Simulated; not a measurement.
InGaN₂ as one 4-atom ordering (P3m1) on the wurtzite lattice at its r2SCAN geometry, run at 3 levels of theory. No magnetic order and no zero-point or thermal motion; the cell was built from a prototype and may be hypothetical.

The PBE+SOC input:
```yaml
crystal:
  lattice:
    - [3.3593858848, 0.0, 0.0]
    - [-1.6796929424, 2.9093135173, 0.0]
    - [0.0, 0.0, 5.5048038249]
  atoms:
    - { symbol: Ga, position: [0.3333333333, 0.6666666667, 0.0024208234] }
    - { symbol: In, position: [0.6666666667, 0.3333333333, 0.5002698715] }
    - { symbol: "N", position: [0.3333333333, 0.6666666667, 0.3516954191] }
    - { symbol: "N", position: [0.6666666667, 0.3333333333, 0.8956138859] }
kpoints:
  mp_grid: { grid: [12, 12, 6] }
  band_path:
    path:
      - [0.0, 0.0, 0.0]
      - [0.5, 0.0, 0.0]
      - [0.3333333333, 0.3333333333, 0.0]
      - [0.0, 0.0, 0.5]
      - [0.5, 0.0, 0.5]
      - [0.3333333333, 0.3333333333, 0.5]
    npoints: 1
hamiltonian:
  xc: pbe
scf:
  occupations: { method: fermi_dirac, width: 0.02 }
  n_extra_bands: 10
magnetization:
  noncollinear: true
  spin_orbit: true
output:
  forces: true
  stress: true
  eigenvalues: true
```

Main results, then, where recorded, the levels near the gap in eV from the Fermi energy (columns number the bands from 0), one row a point of the path (Γ, M, K, A, L, H):
```
Crystal: 4 atoms, lattice volume = 53.801 Å³
Symmetry: 6 space group operations + 6 with time reversal
Magnetic group: BNS 156.50 (UNI 1280)
```
```
Basis set: ecut = 420 eV, 1099 PW (Γ)
k-points: 100 of 864 (time reversal used)
SCF 1 converged in 10 iterations: F = -10151.216152 eV  dr2 = 9.87e-9
Free energy (F): -10151.216152 eV
Fermi energy:    9.916713 eV
--- Forces (eV/Å), atoms counted from 1 ---
  atom   1  Ga      0.00000      0.00000    -0.11269
  atom   2  In      0.00000      0.00000      0.09386
  atom   3  N       0.00000      0.00000      0.04047
  atom   4  N       0.00000      0.00000    -0.02167
--- Stress (GPa, compression-positive) ---
        4.658269       0.000000       0.000000
        0.000000       4.658269       0.000000
        0.000000       0.000000       4.978362
  P = ⅓ Tr σ = 4.7650 GPa (47.650 kbar)
```
```tsv
band_28	band_29	band_30	band_31	band_32	band_33	band_34	band_35	band_36	band_37	band_38	band_39	band_40	band_41
-1.372	-1.372	-0.503	-0.503	-0.190	-0.190	-0.186	-0.186	0.168	0.168	3.151	3.151	7.312	7.312
-4.078	-4.078	-2.853	-2.853	-2.314	-2.314	-1.085	-1.085	3.849	3.849	4.765	4.765	4.931	4.931
-4.786	-4.777	-3.111	-3.056	-2.875	-2.862	-2.593	-2.523	4.436	4.515	6.041	6.076	6.115	6.121
-1.157	-1.157	-1.135	-1.135	-0.461	-0.461	-0.440	-0.440	2.420	2.420	3.036	3.036	6.382	6.382
-2.383	-2.383	-2.343	-2.343	-1.817	-1.817	-1.671	-1.671	3.161	3.161	3.644	3.644	6.139	6.139
-4.230	-4.193	-3.753	-3.604	-1.992	-1.976	-1.438	-1.431	5.150	5.183	5.237	5.323	5.658	5.734
```

With PBE+SOC the gap is 0.35 eV and direct, at Γ.

r2SCAN. Against the first input these blocks differ (the band path and keys that only write files left aside):
```yaml
hamiltonian:
  xc: r2scan
scf:
  occupations: { method: fixed }
  n_extra_bands: 5
```
(magnetization left out)

```
Basis set: ecut = 500 eV, 1365 PW (Γ)
k-points: 100 of 864 (time reversal used)
SCF 1 converged in 7 iterations: F = -10172.882619 eV  dr2 = 5.46e-8
Free energy (F): -10172.882619 eV
Fermi energy:    9.490971 eV
--- Forces (eV/Å), atoms counted from 1 ---
  atom   1  Ga      0.00000      0.00000    -0.00006
  atom   2  In      0.00000      0.00000      0.00153
  atom   3  N       0.00000      0.00000      0.00084
  atom   4  N       0.00000      0.00000    -0.00237
--- Stress (GPa, compression-positive) ---
       -0.006863       0.000000       0.000000
        0.000000      -0.006863       0.000000
        0.000000       0.000000      -0.004897
  P = ⅓ Tr σ = -0.0062 GPa (-0.062 kbar)
```
```tsv
band_14	band_15	band_16	band_17	band_18	band_19	band_20
-1.240	-0.312	0.000	0.000	0.669	3.806	8.125
-3.957	-2.746	-2.157	-0.923	4.488	5.442	5.534
-4.619	-2.948	-2.737	-2.430	5.041	6.842	6.882
-0.994	-0.994	-0.267	-0.267	3.000	3.623	7.188
-2.252	-2.228	-1.658	-1.530	3.759	4.262	6.898
-4.129	-3.545	-1.851	-1.280	5.893	5.965	6.328
```

The r2SCAN gap is direct at Γ: 0.67 eV. The mean stress is close to zero (-0.01 GPa).

Question: In the first input these blocks are replaced (the band path and keys that only write files left aside):
```yaml
kpoints:
  mp_grid: { grid: [6, 6, 4] }
hamiltonian:
  xc: hse06
scf:
  occupations: { method: fixed }
  n_extra_bands: 5
```
(magnetization left out)
What comes out?

Answer:
```
Basis set: ecut = 420 eV, 1099 PW (Γ)
k-points: 24 of 144 (time reversal used)
SCF 1 stopped early in 5 iterations: F = -10149.216472 eV  dr2 = 1.61e-6
Exchange kernel: α = 0.2500, screened, ω = 0.2079 Å⁻¹, Wigner–Seitz truncation, v(0) = 1045.3657 eV·Å³, q-mesh 6×6×4
SCF 2 stopped early in 7 iterations: F = -10153.501186 eV  dr2 = 4.13e-6
hybrid outer 1: dexx = +1.767e-2 eV, tail = 4.62e-5 eV
SCF 3 converged in 5 iterations: F = -10153.500712 eV  dr2 = 1.19e-9
hybrid outer 2: dexx = +7.792e-7 eV, tail = 1.77e-8 eV, Δε = 2.42e-3 eV, ΔF = 6.95e-3 eV/Å
Free energy (F): -10153.500711 eV
Fermi energy:    8.974588 eV
--- Forces (eV/Å), atoms counted from 1 ---
  atom   1  Ga      0.00000      0.00000    -0.00746
  atom   2  In      0.00000      0.00000    -0.06031
  atom   3  N       0.00000      0.00000      0.17731
  atom   4  N       0.00000      0.00000    -0.10959
--- Stress (GPa, compression-positive) ---
       -0.779420       0.000000       0.000000
        0.000000      -0.779420       0.000000
        0.000000       0.000000      -1.127547
  P = ⅓ Tr σ = -0.8955 GPa (-8.955 kbar)
```
```tsv
band_14	band_15	band_16	band_17	band_18	band_19	band_20
-1.286	-0.299	0.000	0.000	1.411	4.627	9.036
-4.170	-2.872	-2.263	-0.979	5.296	6.198	6.345
-4.903	-3.105	-2.885	-2.581	5.724	7.787	7.896
-1.015	-1.015	-0.296	-0.296	3.816	4.461	7.953
-2.335	-2.325	-1.730	-1.639	4.519	4.968	7.858
-4.322	-3.779	-1.922	-1.333	6.700	6.768	7.107
```
HSE06 gives a direct gap of 1.41 eV at Γ. With the atoms held, the mean pressure is -0.9 GPa (compression positive). The stress of a hybrid is loosely converged here.

The hybrids run on coarser meshes, which limits their stresses and small splittings of levels.

Totals of different functionals, or with and without spin-orbit coupling, can't be compared.

Only the levels marked +SOC include spin-orbit coupling.

The meshes of the hybrids are coarse, so their gaps aren't converged to the digits shown.

Timing: 6 timed runs behind this (inputs of 4 atoms) took 11 s to 2.4 min of wall time each (median 51 s), on 2 threads of Intel Xeon Platinum 8375C (Ice Lake). Among them: PBE band structure, 11 s; r2SCAN single point, 19 s; PBE relaxation, 56 s; r2SCAN relaxation, 63 s; HSE06 single point, 2.4 min. Launch command: `dft run input.yaml --threads 2 --pin off --max-ram 2211MiB --backend cpu --events-out ev --progress --plain --runs-dir out`. The times give a sense of scale, and aren't a controlled comparison. The hosts were shared, so the times are rough. The program was a development build.
